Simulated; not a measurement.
SrBr2, CdCl2 type (no longer in that coordination) (r2SCAN+rVV10 geometry), in the program:

```xyz
3
Lattice="2.5988 1.5004 4.2418 -2.5988 1.5004 4.2418 0.0000 -3.0008 4.2418" Properties=species:S:1:pos:R:3 pbc="T T T"
Sr    0.0000    0.0000    0.0000
Br    0.0000    0.0000    3.1823
Br    0.0000    0.0000    9.5432
```

G0W0@PBE with 373 empty bands, a screening cutoff of 140 eV and a 4×4×4 mesh (PAW, contour deformation) gives 6.221 eV over the mesh points, from a PBE gap of 4.263 eV; it sums over 385 bands with 339 plane waves in the screening and a wave cutoff of 420 eV. The G0W0 figures hold for the stated bands, cutoff and mesh and aren't extrapolated. No spin polarisation. The prototype was imposed, so other structures may be more stable.

**Question.** Estimate the gap with empty bands 161, screening cutoff 80 eV.

**Answer.** 6.012 eV (-0.209 eV), from a Kohn-Sham gap of 4.263 eV.

**Question.** Estimate the gap with starting point HSE06.

**Answer.** 6.741 eV (+0.520 eV), from a Kohn-Sham gap of 5.391 eV.

**Question.** Estimate the gap with frequency model Godby-Needs pole.

**Answer.** 6.191 eV (-0.030 eV), from a Kohn-Sham gap of 4.263 eV.

The runs are scalar-relativistic, without spin-orbit coupling.

Cost: 4 timed runs behind this (inputs of 3 atoms) needed 39 s to 7.4 min of wall time each, on 2 threads of Arm Neoverse V1. Launch command: `dft run input.yaml --threads 2 --pin off --max-ram 3686MiB --backend cpu --events-out ev --progress --plain --runs-dir out`. The hosts were shared, so the times are rough. The program was a development build.
